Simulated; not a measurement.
Computed with DFT PBE, scalar-relativistic, plane waves, PAW. All cells share a 420 eV cutoff and Γ-centred k meshes spaced at most about 0.3 Å⁻¹ (2π included). No spin polarisation in the final relaxations.

All energies are static (0 K, no zero-point motion). All come from trial cells, and lower structures may exist.

Task: Which of these relaxed structures of BeH2 is the lowest in energy?
1.

```cif
data_structure
_symmetry_space_group_name_H-M 'Fd-3m:1'
_symmetry_Int_Tables_number 227
_cell_length_a 6.5078
_cell_length_b 6.5078
_cell_length_c 6.5078
_cell_angle_alpha 90.000
_cell_angle_beta 90.000
_cell_angle_gamma 90.000
_cell_volume 275.62
loop_
_atom_site_label
_atom_site_type_symbol
_atom_site_symmetry_multiplicity
_atom_site_Wyckoff_symbol
_atom_site_fract_x
_atom_site_fract_y
_atom_site_fract_z
_atom_site_occupancy
Be1 Be 8 b 0.00000 0.00000 0.50000 1
H1 H 16 d 0.12500 0.62500 0.12500 1
```

2.

```cif
data_structure
_symmetry_space_group_name_H-M 'Cc'
_symmetry_Int_Tables_number 9
_cell_length_a 6.9887
_cell_length_b 4.2090
_cell_length_c 7.1052
_cell_angle_alpha 90.000
_cell_angle_beta 108.683
_cell_angle_gamma 90.000
_cell_volume 197.99
loop_
_atom_site_label
_atom_site_type_symbol
_atom_site_symmetry_multiplicity
_atom_site_Wyckoff_symbol
_atom_site_fract_x
_atom_site_fract_y
_atom_site_fract_z
_atom_site_occupancy
Be1 Be 4 a 0.99936 0.29200 0.75039 1
Be2 Be 4 a 0.12398 0.77990 0.62528 1
H1 H 4 a 0.81160 0.19662 0.77354 1
H2 H 4 a 0.15228 0.29231 0.93989 1
H3 H 4 a 0.07046 0.10851 0.61715 1
H4 H 4 a 0.96723 0.39333 0.16875 1
```

3.

```cif
data_structure
_symmetry_space_group_name_H-M 'I4_122'
_symmetry_Int_Tables_number 98
_cell_length_a 8.2579
_cell_length_b 8.2579
_cell_length_c 4.7730
_cell_angle_alpha 90.000
_cell_angle_beta 90.000
_cell_angle_gamma 90.000
_cell_volume 325.48
loop_
_atom_site_label
_atom_site_type_symbol
_atom_site_symmetry_multiplicity
_atom_site_Wyckoff_symbol
_atom_site_fract_x
_atom_site_fract_y
_atom_site_fract_z
_atom_site_occupancy
Be1 Be 4 b 0.00000 0.00000 0.50000 1
Be2 Be 8 f 0.25000 0.45539 0.37500 1
H1 H 16 g 0.34866 0.53415 0.16194 1
H2 H 8 d 0.14299 0.35701 0.25000 1
```

Result: 2. It has space group Cc (No. 9); the next, 1, with the beta-cristobalite type, space group Fd-3m (No. 227), lies 51 meV/atom higher. Counting H atoms around Be (those within 1.25 times the shortest such distance or 1.15 times the sum of covalent radii), the lowest and the next both have Be 4.

With hydrogen, zero-point motion can shift such differences by 10 meV/atom or more. Cells relaxed within their symmetry can be saddle points. The Cc cell of BeH2 came from shaking the Fd-3m one. The part of the Crystallography Open Database at hand lists BeH2 in space group No. 72, which no cell shown has. Some structure types and database cells were kept out of the candidates from the start, so a known form may be missing.

Run times: 3 of the runs behind this (PBE cell relaxation; inputs of 6 to 18 atoms) took 2.1 to 80 s of wall time each, on one thread of Arm Neoverse N1 or Arm Neoverse V1. Launch command: `dft run input.yaml --threads 1 --pin off --max-ram 2560MiB --backend cpu --events-out ev --progress --plain --runs-dir out`. The hosts were shared, so the times are rough. The program was a development build.
